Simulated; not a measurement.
Level of theory: DFT PBE, scalar-relativistic, plane waves, PAW. All cells share a 420 eV cutoff and Γ-centred k meshes spaced at most about 0.3 Å⁻¹ (2π included). No spin polarisation.

Energies over the elements count from the elements' standard structures at the same level, with no fitted energy shifts.

These are static total energies at zero pressure. Larger cells and other orderings weren't all tried, so the list isn't exhaustive. Weakly bound directions are ill-defined at this level, which has no dispersion term. Kohn–Sham gaps at this level usually fall short of measured ones. The reference form of S is held partly by dispersion forces, which this level lacks.

A search for BeS2 gave 10 distinct relaxed structures. Coordination counts S atoms around Be (those within 1.25 times the shortest such distance or 1.15 times the sum of covalent radii). Cells relaxed within their symmetry can be saddle points.

Question: What is the best candidate for BeS2?

Answer: The one with space group P-42_1m (No. 113), reached from: a cell proposed by chemical analogy. It has a = 4.676 Å, c = 5.891 Å, 21.5 Å³/atom, a gap of 2.41 eV on the mesh. Be is surrounded by 4 S at 2.10 Å; S is surrounded by 2 Be at 2.10 Å and 1 S at 2.11 Å. Its energy over the elements is −0.586 eV/atom. It lies below the elements, which doesn't yet make it stable against other compounds or structures. An observed structure of this formula, if there is one, may be missing.

```xyz
6
Lattice="4.6759 0.0000 0.0000 0.0000 4.6759 0.0000 0.0000 0.0000 5.8907" Properties=species:S:1:pos:R:3 pbc="T T T"
Be    0.0000    0.0000    0.0000
Be    2.3379    2.3379    0.0000
S     3.9283    1.5903    1.1538
S     0.7476    3.0855    1.1538
S     1.5903    0.7476    4.7369
S     3.0855    3.9283    4.7369
```

Question: How much higher is the Ibam structure with 17.0 Å³/atom and coordination Be 4 (reached from: BeBr2 type (Ibam))?

Answer: 149 meV/atom. Its gap on the mesh is 1.62 eV. It holds S–S pairs (shortest 2.16 Å).

Question: How much higher is the Pa-3 structure with 14.2 Å³/atom and coordination Be 6 (reached from: a cell proposed by chemical analogy)?

Answer: 175 meV/atom. It has the pyrite type. Its gap on the mesh is 1.48 eV. It holds S–S pairs (shortest 2.08 Å).
